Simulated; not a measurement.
# Sr2TaCrO6: a trial structure relaxed, part 2 of 3

Aim: relax Sr2TaCrO6 from this start, K2NaCrF6 type (Fm-3m, No. 225), and see where it ends.

DFT PBE, scalar-relativistic, plane waves, PAW. Earlier steps stand in the parts before.

## (3) Coarse relaxation (candidate A)

Input file input.yaml:

```yaml
crystal:
  lattice:
    - [0.0, 3.8806580924, 3.8806580924]
    - [3.8806580924, 0.0, 3.8806580924]
    - [3.8806580924, 3.8806580924, 0.0]
  atoms:
    - { symbol: Sr, position: [0.25, 0.25, 0.25] }
    - { symbol: Sr, position: [0.75, 0.75, 0.75] }
    - { symbol: Ta, position: [0.5, 0.5, 0.5] }
    - { symbol: Cr, position: [0.0, 0.0, 0.0], spin: 1.8 }
    - { symbol: O, position: [0.7707, 0.2293, 0.2293] }
    - { symbol: O, position: [0.2293, 0.7707, 0.2293] }
    - { symbol: O, position: [0.2293, 0.7707, 0.7707] }
    - { symbol: O, position: [0.7707, 0.2293, 0.7707] }
    - { symbol: O, position: [0.2293, 0.2293, 0.7707] }
    - { symbol: O, position: [0.7707, 0.7707, 0.2293] }
basis:
  ecutwfc: 420
kpoints:
  mp_grid: { grid: [4, 4, 4] }
hamiltonian:
  xc: pbe
scf:
  occupations: { method: gaussian, width: 0.1 }
  lower_state_search: "off"
output:
  forces: true
  stress: true
  eigenvalues: true
  populations: true
magnetization:
  spin_polarized: true
relax:
  adjacent_minimum: "off"
  f_tol: 0.04
  max_steps: 70
  cell: { stress_tol: 0.4 }
```

Command:

```
dft run input.yaml --threads 1 --pin off --max-ram 2560MiB --backend cpu --events-out ev --progress --plain --runs-dir out
```

Output:

```text
Warning: RAYON_NUM_THREADS=1 ignored (pool sized by the plan → 1); use --threads N
Engine: dft, aarch64-unknown-linux-gnu
Pseudopotentials: kind: paw
Pseudopotential: Sr, paw, valence charge 10, recommended cutoff 420 eV (normal), Sr.paw
Pseudopotential: Ta, paw, valence charge 13, recommended cutoff 420 eV (normal), Ta.paw
Pseudopotential: Cr, paw, valence charge 14, recommended cutoff 420 eV (normal), Cr.paw
Pseudopotential: O, paw, valence charge 6, recommended cutoff 420 eV (normal), O.paw
Functional definition: PBE
  parameter kappa = 0.804
  parameter beta = 0.06672455060314922
  exchange = pbe_x(kappa = kappa, mu = beta*pi^2/3)
  correlation = pbe_c(beta = beta)
Crystal: 10 atoms, lattice volume = 116.882 Å³
Basis set: ecut = 420 eV, 2277 PW (Γ), exchange–correlation on 80×80×80 points (8 copies of the dense FFT grid, shifted against one another)
Bands: 53, of which v1, the nominal top of the filled ones, is band 42 counted from 1 (41 counted from 0)
Symmetry: 48 space group operations
Space group: Fm-3m (ITA 225), of the structure as read, at distance tolerance 4.9e-5 Å
Magnetic group: BNS 225.116 (UNI 1618), of the structure as read, at distance tolerance 4.9e-5 Å
k-points: 8 of 64
Non-local potential: Sr, projectors of the file, l = 0: 3, l = 1: 2, l = 2: 2
Non-local potential: Ta, projectors of the file, l = 0: 3, l = 1: 2, l = 2: 2, l = 3: 1
Non-local potential: Cr, projectors of the file, l = 0: 3, l = 1: 2, l = 2: 3, l = 3: 1
Non-local potential: O, projectors of the file, l = 0: 2, l = 1: 2, l = 2: 1
PAW form: soft (Blöchl's): semilocal exchange-correlation on the pseudo side does not see the compensation charge
PAW one-centre angular grid: Sr, 110 points (default); XC on 64 Gauss nodes
PAW one-centre angular grid: Ta, 590 points (default); XC on 64 Gauss nodes
PAW one-centre angular grid: Cr, 590 points (default); XC on 64 Gauss nodes
PAW one-centre angular grid: O, 110 points (default); XC on 64 Gauss nodes
Initial density: superposition of atomic densities (chi_scale 0.1, normalization cell, long waves kept (reshape's long-wave potential 0.01 eV rms))
Starting moments: Σ|m| = 1.8 μB on 1 of 10 sites
Initial wavefunctions: pseudopotential atomic-orbital guess
Functional: x = pbe(κ = 0.804, μ = 0.2195149727645171), c = pbe(β = 0.06672455060314922)
SCF iter   1: F=—  HF=-23815.834076 eV  |F-HF|=—  |Δ(HF+E_count)|=         —  Δρ=1.09e-1 (↑1.09e-1 ↓3.60e-2)  dr2=3.48e1  dr2_m=1.97e0  M=0.484 μB ∫|m|=0.632 μB  β_m=0.30  ethr=3.10e-3  ⟨swp⟩=11.7  Hψ=4318  notcnv=0
preconditioner: auto → Kerker (q_TF=auto, 2.577 Å⁻¹)  [metal: Δε(μ)=0.069 eV  Ē_g=13.686 eV  σ=0.100 eV  W_gap=0.38  n_scr=26 (ndim 8)  ℏωp=27.3 eV  f_vac=0.000  D(μ)=4.33/eV (n_scr^D=26)]
spin=Collinear: Kerker preconditioning applied to the charge; magnetization (m = ρ↑ − ρ↓) channel mixes plain (no charge-response kernel on spin).
SCF iter   2: F=—  HF=-23814.089980 eV  |F-HF|=—  |Δ(HF+E_count)|=    1.74e0  Δρ=5.23e-2 (↑5.23e-2 ↓2.74e-2)  dr2=6.12e0  dr2_m=4.66e-1  M=2.312 μB ∫|m|=2.357 μB  β_m=1.00  ethr=3.10e-3  ⟨swp⟩=3.8  Hψ=1873  notcnv=0  defer=67
preconditioner: auto → Resta (q_TF=auto, 2.577 Å⁻¹)  ε∞=5.3  [insulator: Δε(μ)=0.114 eV  Ē_g=13.201 eV  σ=0.100 eV  W_gap=0.54  n_scr=26 (ndim 8)  ℏωp=27.3 eV  f_vac=0.000  D(μ)=5.20/eV (n_scr^D=58)  ε∞_Penn≈5.3]
spin=Collinear: Resta preconditioning applied to the charge; magnetization (m = ρ↑ − ρ↓) channel mixes plain (no charge-response kernel on spin).
SCF iter   3: F=—  HF=-23813.363513 eV  |F-HF|=—  |Δ(HF+E_count)|=   7.26e-1  Δρ=1.81e-2 (↑1.81e-2 ↓1.68e-2)  dr2=1.42e0  dr2_m=1.12e-2  M=2.337 μB ∫|m|=2.399 μB  β_m=1.00  ethr=3.10e-3  ⟨swp⟩=3.3  Hψ=1527  notcnv=0  defer=72
SCF iter   4: F=—  HF=-23813.495969 eV  |F-HF|=—  |Δ(HF+E_count)|=   1.32e-1  Δρ=5.41e-2 (↑5.41e-2 ↓1.46e-2)  dr2=6.69e0  dr2_m=7.43e-1  M=1.132 μB ∫|m|=1.401 μB  β_m=0.30  ethr=1.71e-3  ⟨swp⟩=4.1  Hψ=1751  notcnv=0  defer=72
SCF iter   5: F=—  HF=-23813.126127 eV  |F-HF|=—  |Δ(HF+E_count)|=   3.70e-1  Δρ=4.65e-3 (↑4.65e-3 ↓4.09e-3)  dr2=1.01e-1  dr2_m=4.56e-4  M=1.949 μB ∫|m|=2.025 μB  β_m=1.00  ethr=1.71e-3  ⟨swp⟩=3.3  Hψ=1212  notcnv=0  defer=70
SCF iter   6: F=—  HF=-23813.203444 eV  |F-HF|=—  |Δ(HF+E_count)|=   7.73e-2  Δρ=1.82e-2 (↑1.82e-2 ↓5.57e-3)  dr2=4.59e-1  dr2_m=1.29e-1  M=2.457 μB ∫|m|=2.507 μB  β_m=1.00  ethr=1.22e-4  ⟨swp⟩=2.8  Hψ=1623  notcnv=0  defer=71
SCF iter   7: F=—  HF=-23813.182685 eV  |F-HF|=—  |Δ(HF+E_count)|=   2.08e-2  Δρ=7.00e-3 (↑7.00e-3 ↓3.18e-3)  dr2=1.87e-1  dr2_m=7.12e-3  M=2.532 μB ∫|m|=2.590 μB  β_m=1.00  ethr=1.22e-4  ⟨swp⟩=2.3  Hψ=1030  notcnv=0  defer=72
SCF iter   8: F=—  HF=-23813.195447 eV  |F-HF|=—  |Δ(HF+E_count)|=   1.28e-2  Δρ=1.99e-3 (↑1.64e-3 ↓1.99e-3)  dr2=2.66e-2  dr2_m=1.75e-4  M=2.505 μB ∫|m|=2.570 μB  β_m=0.30  ethr=1.22e-4  ⟨swp⟩=2.2  Hψ=950  notcnv=0  defer=72
Mixer restart at iter 8: flushing history
spin-set hold released at iteration 8 (site moments contracting): the magnetisation degrees of freedom join the quasi-Newton model from the next iteration; the mixer history was flushed
SCF iter   9: F=—  HF=-23813.212287 eV  |F-HF|=—  |Δ(HF+E_count)|=   1.68e-2  Δρ=2.66e-3 (↑2.66e-3 ↓7.54e-4)  dr2=6.45e-3  dr2_m=2.68e-3  M=2.444 μB ∫|m|=2.512 μB  β_m=0.36  ethr=3.21e-5  ⟨swp⟩=2.1  Hψ=1017  notcnv=0  defer=74
SCF iter  10: F=—  HF=-23813.222834 eV  |F-HF|=—  |Δ(HF+E_count)|=   1.05e-2  Δρ=2.21e-3 (↑2.21e-3 ↓7.78e-4)  dr2=1.26e-2  dr2_m=1.13e-3  M=2.526 μB ∫|m|=2.591 μB  β_m=0.24  ethr=7.77e-6  ⟨swp⟩=2.0  Hψ=1325  notcnv=0  defer=74
SCF iter  11: F=—  HF=-23813.228295 eV  |F-HF|=—  |Δ(HF+E_count)|=   5.46e-3  Δρ=6.57e-4 (↑6.57e-4 ↓5.69e-4)  dr2=2.39e-4  dr2_m=3.43e-4  M=2.515 μB ∫|m|=2.582 μB  β_m=0.75  ethr=7.77e-6  ⟨swp⟩=1.6  Hψ=1088  notcnv=0  defer=76
SCF iter  12: F=—  HF=-23813.231333 eV  |F-HF|=—  |Δ(HF+E_count)|=   3.04e-3  Δρ=2.87e-4 (↑2.87e-4 ↓2.28e-4)  dr2=2.52e-4  dr2_m=1.93e-6  M=2.554 μB ∫|m|=2.625 μB  β_m=0.62  ethr=2.88e-7  ⟨swp⟩=2.9  Hψ=1534  notcnv=0  defer=76
SCF iter  13: F=—  HF=-23813.231296 eV  |F-HF|=—  |Δ(HF+E_count)|=   3.69e-5  Δρ=1.27e-4 (↑5.72e-5 ↓1.27e-4)  dr2=3.38e-5  dr2_m=1.61e-6  M=2.551 μB ∫|m|=2.622 μB  β_m=0.52  ethr=2.88e-7  ⟨swp⟩=2.0  Hψ=1354  notcnv=0  defer=76
SCF iter  14: F=—  HF=-23813.231217 eV  |F-HF|=—  |Δ(HF+E_count)|=   7.92e-5  Δρ=4.43e-5 (↑1.69e-5 ↓4.43e-5)  dr2=2.94e-6  dr2_m=5.28e-7  M=2.552 μB ∫|m|=2.623 μB  β_m=0.76  ethr=4.08e-8  ⟨swp⟩=2.2  Hψ=1122  notcnv=0  defer=77
iter 15 did not close the SCF: its close was put off for a magnetic moment that had not settled (scf_convergence_deferred on its scf_iter line)
SCF iter  15: F=-23813.231217 eV  HF=-23813.231217 eV  |F-HF|=4.77e-8  |Δ(HF+E_count)|=   5.92e-8  Δρ=9.73e-6 (↑5.88e-6 ↓9.73e-6)  dr2=9.33e-8  dr2_m=4.29e-8  M=2.552 μB ∫|m|=2.623 μB  β_m=0.77  ethr=1.20e-10  ⟨swp⟩=12.9  Hψ=4682  notcnv=0
iter 16 did not close the SCF: its close was put off until two iterations running show no level that it waits for move by more than its bar (scf_convergence_deferred on its scf_iter line)
SCF iter  16: F=-23813.231217 eV  HF=-23813.231217 eV  |F-HF|=9.64e-10  |Δ(HF+E_count)|=   1.92e-8  Δρ=1.59e-6 (↑1.14e-6 ↓1.59e-6)  dr2=1.47e-9  dr2_m=1.44e-9  M=2.552 μB ∫|m|=2.624 μB  β_m=0.89  ethr=1.12e-10  ⟨swp⟩=2.2  Hψ=2719  notcnv=0
SCF iter  17: F=-23813.231217 eV  HF=-23813.231217 eV  |F-HF|=1.31e-10  |Δ(HF+E_count)|=   1.98e-9  Δρ=3.89e-7 (↑3.89e-7 ↓1.99e-7)  dr2=2.67e-10  dr2_m=4.87e-11  M=2.552 μB ∫|m|=2.624 μB  ethr=1.77e-12  ⟨swp⟩=1.0  Hψ=2351  notcnv=0
SCF 1 converged in 17 iterations: F = -23813.231217 eV  dr2 = 2.67e-10
relax step   1: F+E_penalty+E_count = -23813.23121665 eV  Δ(F+E_penalty+E_count) = +0.000e0 eV  max|allowed force component| = 6.011e0 eV/Å  Δτ_max = 0.0000 Å  P = +12.938 GPa  Ω = 116.882 Å³  (17 SCF iters, dr2 threshold 1.00e-7 eV, accepted)
[... from here on, the SCF cycles and remarks between the steps are left out ...]
relax step   2: F+E_penalty+E_count = -23815.49844846 eV  Δ(F+E_penalty+E_count) = -2.267e0 eV  max|allowed force component| = 2.087e0 eV/Å  Δτ_max = 0.0982 Å  P = +14.938 GPa  Ω = 115.262 Å³  energy of the carried Pulay correction = +6.367e-3 eV  (9 SCF iters, dr2 threshold 1.00e-6 eV, accepted)
relax step   3: F+E_penalty+E_count = -23816.20109721 eV  Δ(F+E_penalty+E_count) = -7.026e-1 eV  max|allowed force component| = 3.482e-1 eV/Å  Δτ_max = 0.0505 Å  P = -1.630 GPa  Ω = 125.679 Å³  energy of the carried Pulay correction = -3.311e-2 eV  (9 SCF iters, dr2 threshold 1.00e-6 eV, accepted)
relax step   4: F+E_penalty+E_count = -23816.21560822 eV  Δ(F+E_penalty+E_count) = -1.451e-2 eV  max|allowed force component| = 1.288e-1 eV/Å  Δτ_max = 0.0102 Å  P = +0.607 GPa  Ω = 124.600 Å³  energy of the carried Pulay correction = -2.918e-2 eV  (6 SCF iters, dr2 threshold 1.00e-6 eV, accepted)
relax step   5: F+E_penalty+E_count = -23816.21613952 eV  Δ(F+E_penalty+E_count) = -5.313e-4 eV  max|allowed force component| = 2.992e-3 eV/Å  Δτ_max = 0.0027 Å  P = -0.015 GPa  Ω = 124.891 Å³  energy of the carried Pulay correction = -3.024e-2 eV  (4 SCF iters, dr2 threshold 1.00e-6 eV, accepted)
relax step   6: F+E_penalty+E_count = -23816.25947447 eV  Δ(F+E_penalty+E_count) = -4.333e-2 eV  max|allowed force component| = 2.023e-3 eV/Å  Δτ_max = 0.0000 Å  P = +0.549 GPa  Ω = 124.891 Å³  stress off target by 5.49e-1 GPa  SCF on the basis re-selected at this cell (its energy is not comparable with the rows above)  (6 SCF iters)
relax step   7: F+E_penalty+E_count = -23816.25876479 eV  Δ(F+E_penalty+E_count) = +7.097e-4 eV  max|allowed force component| = 1.918e-4 eV/Å  Δτ_max = 0.0006 Å  P = +0.023 GPa  Ω = 125.279 Å³  energy of the carried Pulay correction = -1.405e-3 eV  (5 SCF iters, dr2 threshold 7.54e-7 eV, accepted)
relax step   8: F+E_penalty+E_count = -23816.25886189 eV  Δ(F+E_penalty+E_count) = -9.710e-5 eV  max|allowed force component| = 2.367e-4 eV/Å  Δτ_max = 0.0000 Å  P = +0.031 GPa  Ω = 125.279 Å³  stress off target by 3.14e-2 GPa  SCF on the basis re-selected at this cell (its energy is not comparable with the rows above)  (4 SCF iters)
basis re-selected at this cell: Δ(F+E_penalty+E_count) = -9.710e-5 eV, ΔP = +0.008 GPa vs the last step (what re-selecting the basis moved, of the pressure what is left beyond the Pulay correction that the steps carried, after the strain that the cell walked since its last selection, with what the two solves' SCF thresholds leave and, on support functions, any second-order correction that the steps lacked; it is no measure of the basis error at this ecutwfc). This SCF's stress stands 3.14e-2 GPa from its target on what of the cell is left free (relax.cell.stress_tol is 4.00e-1 GPa) and its largest allowed force component is 2.37e-4 eV/Å (relax.f_tol is 4.00e-2 eV/Å): within both
SCF converged after 4 iterations
Magnetization: 3.0000 μB (43.0000 up, 40.0000 down)
Absolute magnetization: 3.1544 μB (∫|ρ↑−ρ↓|, with the PAW one-centre terms)
Spin contamination: 0.0151 ħ² per cell (⟨S²⟩ above its minimum at these occupations)
Per-site moments (μB) at R_I (Å): [(0.0033520959452039093, 1.1584002139436165), (0.0033520959452038542, 1.1584002139436165), (0.027257293889488023, 0.8207332802713436), (2.284361416314525, 0.8174904081239103), (0.016575294417452018, 0.8174904081239103), (0.01657529441745199, 0.8174904081239103), (0.016575294417452004, 0.8174904081239103), (0.016575294417452025, 0.8174904081239103), (0.016575294417451914, 0.8174904081239103), (0.01657529441745197, 0.8174904081239107)]
Free energy (F): -23816.258862 eV
Harris-Foulkes:  -23816.258862 eV  (|F-HF|=1.40e-8)
Internal energy: -23816.258862 eV  (E = F + TS)
E sigma→0 (E₀):  -23816.258862 eV
Fermi energy:    12.248078 eV
--- Per-component energies (eV) ---
  E_band       = -483.773742
  E_kinetic    = 2249.071501
  E_local      = -5572.255046  (includes V_loc(G=0)·N_el)
  E_nonlocal   = 785.592250
  E_hartree    = 1987.579382
  E_xc         = -1150.183897
  E_vxc        = -1274.749006  (∫ρ·V_xc dr)
  E_paw        = -15929.584910  (= ΣΔE_a)
  E_vpaw       = -646.608129  (= ΣTr[D̂ρ^β])
  E_aug_tail   = 0.015002  (compensation charges beyond the density's cutoff)
  E_ewald      = -6186.493144
  E_smearing   = -0.000000  (= −TS)
  E_closure    = -0.000000  (closes the sum)
  Σ components = -23816.258862   (vs F -23816.258862, Δ=0.00e0)
--- Forces (eV/Å), atoms counted from 1 ---
  atom   1  Sr    -0.00000000    -0.00000000    -0.00000000
  atom   2  Sr     0.00000000     0.00000000     0.00000000
  atom   3  Ta     0.00000000    -0.00000000     0.00000000
  atom   4  Cr    -0.00000000     0.00000000     0.00000000
  atom   5  O     -0.00023672    -0.00000000     0.00000000
  atom   6  O     -0.00000000    -0.00023672    -0.00000000
  atom   7  O      0.00023672     0.00000000     0.00000000
  atom   8  O      0.00000000     0.00023672     0.00000000
  atom   9  O     -0.00000000    -0.00000000    -0.00023672
  atom  10  O      0.00000000     0.00000000     0.00023672
  max |Σ_I F_I| component: 1.60e-17 eV/Å
--- Stress (GPa, compression-positive) ---
        0.031409      -0.000000      -0.000000
       -0.000000       0.031409      -0.000000
       -0.000000      -0.000000       0.031409
  P = ⅓ Tr σ = 0.0314 GPa (0.314 kbar)
--- Band table (eV; the first three rows and the last of 16) ---
  k-point 0 ↑: bands = ["-61.2126", "-57.2139", "-32.5578", "-32.5578", "-32.5578", "-23.8429", "-23.8429", "-23.8429", "-22.7854", "-22.7371", "-7.4709", "-6.5120", "-6.5120", "-6.0223", "-6.0223", "-6.0223", "-4.9948", "-4.9948", "-4.9948", "-4.7692", "-4.7692", "-4.7692", "4.7404", "5.5314", "5.5314", "6.0812", "6.0812", "6.0812", "7.2091", "7.2091", "7.2091", "8.8768", "8.8768", "8.8768", "9.5547", "9.5547", "9.5547", "9.9846", "9.9846", "9.9846", "10.5774", "10.5774", "10.5774", "13.4640", "13.4640", "14.6590", "14.6590", "14.6590", "15.4218", "15.4218", "15.6545", "16.7596", "16.7596"]
[... 3 lines left out ...]
--- Relaxed structure (6 steps of the walk, 6 accepted, 2 SCFs on fresh bases) ---
  F+E_penalty+E_count = -23816.25886189 eV   max|allowed force component| = 2.367e-4 eV/Å   (the final SCF, on the basis selected at the relaxed cell)
  cell:  # Å, volume = 125.2788 Å³
    - [5.031680314424442e-34, 3.971451365806677, 3.971451365806677]
    - [3.971451365806677, 4.29922010956165e-33, 3.971451365806677]
    - [3.971451365806677, 3.971451365806677, 7.3882894476986025e-34]
  atoms:
    - { symbol: Sr, position: [0.25, 0.25, 0.25] }
    - { symbol: Sr, position: [0.75, 0.75, 0.75] }
    - { symbol: Ta, position: [0.5, 0.5, 0.5] }
    - { symbol: Cr, position: [-3.855529042767763e-19, -4.0790379727832946e-19, 3.8555290427677607e-19] }
    - { symbol: O, position: [0.7504948762752006, 0.24950512372479938, 0.24950512372479938] }
    - { symbol: O, position: [0.24950512372479944, 0.7504948762752006, 0.24950512372479938] }
    - { symbol: O, position: [0.2495051237247995, 0.7504948762752005, 0.7504948762752006] }
    - { symbol: O, position: [0.7504948762752005, 0.2495051237247995, 0.7504948762752006] }
    - { symbol: O, position: [0.2495051237247994, 0.2495051237247994, 0.7504948762752006] }
    - { symbol: O, position: [0.7504948762752005, 0.7504948762752005, 0.2495051237247995] }
--- Löwdin populations: 10 sites ---
  site symbol       q [e]    m [muB]
     0     Sr      8.2628     0.0083
     1     Sr      8.2628     0.0083
     2     Ta     11.5698     0.0961
     3     Cr     12.8568     2.6725
     4      O      6.8902     0.0252
     5      O      6.8902     0.0252
     6      O      6.8902     0.0252
     7      O      6.8902     0.0252
     8      O      6.8902     0.0252
     9      O      6.8902     0.0252
  spilling = 0.008512 (of n_electrons = 83.000000)
```

It took 79 s on 1 thread of Arm Neoverse V1, shared host; peak memory 0.48 GiB.

Relaxation path:

```
step  energy from step 1 (eV/cell)  largest force component (eV/Å)  pressure (GPa)  volume (Å³)
   1                        0.0000                          6.0111           12.94       116.88
   2                       -2.2672                          2.0865           14.94       115.26
   3                       -2.9699                          0.3482           -1.63       125.68
   4                       -2.9844                          0.1288            0.61       124.60
   5                       -2.9849                          0.0030           -0.01       124.89
   6                       -3.0283                          0.0020            0.55       124.89
   7                       -3.0275                          0.0002            0.02       125.28
   8                       -3.0276                          0.0002            0.03       125.28
```

Step 1 is the start. Steps 6, 8 each repeat the geometry before them on a plane-wave basis chosen anew, so the energy can jump there without any move.

Lengths and angles in the start's conventional setting:

|  | before | after | change |
| --- | --- | --- | --- |
| a (Å) | 7.761 | 7.943 | +2.3 % |
| b (Å) | 7.761 | 7.943 | +2.3 % |
| c (Å) | 7.761 | 7.943 | +2.3 % |
| volume (Å³/atom) | 11.69 | 12.53 | +7.2 % |
| shortest distance (Å) | 1.780 | 1.982 | +11.4 % |
| space group (0.01 Å) | Fm-3m | Fm-3m | same |

The run keeps the 48 symmetry operations of the start, so it could not have lowered the symmetry.

Site by site:

```
atom  moment in the atom's sphere (μB)  Löwdin electrons
 Sr1                              0.00              8.26
 Sr2                              0.00              8.26
 Ta3                              0.03             11.57
 Cr4                              2.28             12.86
  O5                              0.02              6.89
  O6                              0.02              6.89
  O7                              0.02              6.89
  O8                              0.02              6.89
  O9                              0.02              6.89
 O10                              0.02              6.89
```

The Löwdin counts miss 0.71 of the 83 electrons, which the atomic orbitals do not span, so they are no charges.

(Part 2 of 3 ends here.)
